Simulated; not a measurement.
input.yaml

```yaml
crystal:
  lattice:
    - [2.1071951087, 0.0, 0.0]
    - [-1.0535975543, 1.8248844949, 0.0]
    - [0.0, 0.0, 6.882099225]
  atoms:
    - { symbol: C, position: [0.0, 0.0, 0.0] }
    - { symbol: C, position: [0.0, 0.0, 0.5] }
    - { symbol: C, position: [0.3333333333, 0.6666666667, 0.25] }
    - { symbol: C, position: [0.6666666667, 0.3333333333, 0.75] }
hamiltonian:
  xc: rpbe
  pseudopotentials:
    kind: paw
    paw:
      C: "pseudopotentials/C.paw"
basis:
  ecutwfc: 420
  fft_grid_basis: typed
kpoints:
  mp_grid: { grid: [17, 17, 5], shift: [0, 0, 0] }
magnetization:
  spin_polarized: false
scf:
  occupations: { method: fermi_dirac, width: 0.1 }
relax:
  max_steps: 60
  f_tol: 0.01
  cell: {}
output:
  write_density: true
  write_potential: true
  elf: true
  volumetric_format: npy
```

Output

```
Engine: dft, aarch64-unknown-linux-gnu
Pseudopotentials: kind: paw
Pseudopotential: C, paw, valence charge 4, recommended cutoff 420 eV (normal) 
Functional definition: RPBE
  parameter kappa = 0.804
  parameter beta = 0.06672455060314922
  exchange = rpbe_x(kappa = kappa, mu = beta*pi^2/3)
  correlation = pbe_c(beta = beta)
Crystal: 4 atoms, lattice volume = 26.464 Å³
Basis set: ecut = 420 eV, 527 PW (Γ), exchange–correlation on 30×30×96 points (8 copies of the dense FFT grid, shifted against one another)
Bands: 12, of which v1, the nominal top of the filled ones, is band 8 counted from 1 (7 counted from 0)
Symmetry: 24 space group operations
Space group: P63/mmc (ITA 194), of the structure as read, at distance tolerance 3.0e-5 Å
k-points: 99 of 1445
Non-local potential: C, projectors of the file, l = 0: 2, l = 1: 2, l = 2: 1
PAW form: soft (Blöchl's): semilocal exchange-correlation on the pseudo side does not see the compensation charge
PAW frozen core: C, regenerated for the run's functional, and the local potential with it (the file was generated under x = pbe(κ = 0.804, μ = 0.2195149727645171), c = pbe(β = 0.06672455060314922))
PAW one-centre angular grid: C, 110 points (default); XC on 64 Gauss nodes
Initial density: superposition of atomic densities (neutral atoms: chi_scale 0, normalization atom), corrected by the library's trained network
Initial wavefunctions: pseudopotential atomic-orbital guess
Functional: x = rpbe, c = pbe(β = 0.06672455060314922)
SCF iter   1: F=—  HF=-990.719417 eV  |F-HF|=—  |Δ(HF+E_count)|=         —  Δρ=1.21e-2  dr2=3.78e-2  ethr=1.77e-3  ⟨swp⟩=5.0  Hψ=13761  notcnv=0  defer=1
automatic band count: the SCF goes on with 16 bands, as 12 were too few: the levels above may hold too much charge
SCF iter   2: F=—  HF=-990.716513 eV  |F-HF|=—  |Δ(HF+E_count)|=   2.90e-3  Δρ=7.77e-3  dr2=1.93e-2  ethr=2.36e-4  ⟨swp⟩=1.0  Hψ=2377  notcnv=0
SCF iter   3: F=—  HF=-990.713037 eV  |F-HF|=—  |Δ(HF+E_count)|=   3.48e-3  Δρ=6.52e-4  dr2=3.52e-5  ethr=1.20e-4  ⟨swp⟩=1.5  Hψ=1521  notcnv=0
SCF iter   4: F=—  HF=-990.713136 eV  |F-HF|=—  |Δ(HF+E_count)|=   9.91e-5  Δρ=1.28e-4  dr2=2.10e-6  ethr=2.20e-7  ⟨swp⟩=2.4  Hψ=2241  notcnv=0
iter 5 did not close the SCF: its close was put off for the readings that it lacked (scf_convergence_deferred on its scf_iter line)
SCF iter   5: F=-990.713138 eV  HF=-990.713138 eV  |F-HF|=9.15e-9  |Δ(HF+E_count)|=   1.85e-6  Δρ=6.13e-6  dr2=1.35e-8  ethr=1.31e-8  ⟨swp⟩=2.5  Hψ=2256  notcnv=0
SCF iter   6: F=-990.713138 eV  HF=-990.713138 eV  |F-HF|=3.41e-11  |Δ(HF+E_count)|=  8.94e-11  Δρ=4.88e-7  dr2=1.67e-11  ethr=8.46e-11  ⟨swp⟩=4.3  Hψ=5942  notcnv=0
...
Step failed. What follows is not a result of the run: it is the report of the last solve that finished, which converged after 4 SCF iterations.
Free energy (F): -993.383245 eV
Harris-Foulkes:  -993.383245 eV  (|F-HF|=5.23e-12)
Internal energy: -993.337304 eV  (E = F + TS)
E sigma→0 (E₀):  -993.360274 eV
Entropy (-TS):   -0.045940 eV (-11.485 meV/atom)
Fermi energy:    4.585615 eV
--- Per-component energies (eV) ---
  E_band       = -68.911432
  E_kinetic    = 339.285321
  E_local      = -938.731046  (includes V_loc(G=0)·N_el)
  E_nonlocal   = 105.686833
  E_hartree    = 338.358393
  E_xc         = -188.015943
  E_vxc        = -232.335460  (∫ρ·V_xc dr)
  E_paw        = -397.226821  (= ΣΔE_a)
  E_vpaw       = -19.533773  (= ΣTr[D̂ρ^β])
  E_aug_tail   = 0.000018  (compensation charges beyond the density's cutoff)
  E_ewald      = -252.634802
  E_core_change = -0.059258  (= ΣΔE_core)
  E_smearing   = -0.045940  (= −TS)
  E_closure    = 0.000000  (closes the sum)
  Σ components = -993.383245   (vs F -993.383245, Δ=0.00e0)
--- Forces (eV/Å), atoms counted from 1 ---
  atom   1  C      0.00000000    -0.00000000     0.00000000
  atom   2  C      0.00000000     0.00000000     0.00000000
  atom   3  C      0.00000000     0.00000000    -0.00000000
  atom   4  C     -0.00000000    -0.00000000     0.00000000
  max |Σ_I F_I| component: 2.82e-21 eV/Å
--- Stress (GPa, compression-positive) ---
       -0.042590       0.000000      -0.000000
        0.000000      -0.042590       0.000000
       -0.000000       0.000000       0.132947
  P = ⅓ Tr σ = 0.0159 GPa (0.159 kbar)
--- Band table (eV; the first three rows and the last of 99) ---
  k-point 0: bands = ["-16.3613", "-16.3560", "-16.3560", "-16.3506", "-3.7449", "-3.6342", "-3.6339", "-3.5181", "7.4333", "8.4175", "8.4175", "10.2148", "12.8018", "15.7575", "15.7577", "18.9191"]
  k-point 1: bands = ["-16.3610", "-16.3576", "-16.3543", "-16.3509", "-3.7396", "-3.6687", "-3.5989", "-3.5239", "7.4747", "8.0756", "8.8146", "10.0572", "13.0066", "14.9501", "16.5844", "18.6989"]
  k-point 2: bands = ["-16.3603", "-16.3591", "-16.3528", "-16.3517", "-3.7243", "-3.7000", "-3.5666", "-3.5408", "7.5980", "7.8001", "9.2491", "9.6878", "13.5171", "14.1900", "17.3965", "18.1368"]
  k-point 98: bands = ["-2.2649", "-2.2648", "-2.2640", "-2.2639", "-0.2386", "-0.2385", "-0.2380", "-0.2379", "4.7756", "4.7757", "4.7758", "4.7758", "8.9008", "8.9021", "8.9082", "8.9093"]
End of that report.
Error: variable-cell relaxation did not converge after 61 `relax_step` rows, as none of its last 8 fresh-basis SCF(s) at a relaxed cell met both thresholds with a finite energy. The last misses `relax.cell.stress_tol`: largest allowed force component 2.61e-21 eV/Å (`relax.f_tol` 1.00e-2 eV/Å), stress off the target on the free part of the cell 1.33e-1 GPa (`relax.cell.stress_tol` 5.00e-2 GPa), F+E_penalty+E_count -993.38324450 eV. The closest is row 61, whose structure comes with this error. Larger ratio of force or stress to its threshold at each such SCF whose figures are numbers: 734.599, 163.407, 68.055, 27.511, 13.251, 7.406, 4.389, 2.659. The dense FFT grid had 15×15×48 points at the cell where the steps before the first such SCF started and, at each such SCF in turn, 12×12×72, 12×12×90, 12×12×96, 12×12×108, 12×12×120, 12×12×120, 12×12×125, 12×12×128, so 7 of them had another grid than the one listed just before. After the last such SCF `relax.max_steps` ran out. If the threshold ratios fall while the rows' cell is stable, continue in a new run from this error's structure with a larger `relax.max_steps`. Ratios that fall only as the cell collapses won't converge, and for ratios that don't fall see `relax.cell`. Where this run's directory can be resumed (`checkpoint.write`), a resume goes on for up to `relax.max_steps` more
  cell:  # Å, volume = 48.6528 Å³
    - [1.732949052521966, -2.3740534402125678e-11, -1.199278372417972e-30]
    - [-0.866474526240423, 1.500777902960066, 1.0604641266313965e-30]
    - [-3.908540684319878e-30, 1.1282477186843022e-30, 18.707059291375284]
  atoms:
    - { symbol: C, position: [5.477866610426015e-33, 5.7062858790168085e-34, -2.1497309095678122e-34] }
    - { symbol: C, position: [3.967132558101459e-33, 3.0269768141368456e-34, 0.5] }
    - { symbol: C, position: [0.3333333333333333, 0.6666666666666669, 0.25] }
    - { symbol: C, position: [0.6666666666666667, 0.3333333333333333, 0.75] }
```

The calculation stopped without meeting its thresholds.

The RPBE relaxation behind this (4 atoms in its input) lasted 62 s of wall time on 2 threads (processor not recorded). The program was a development build.
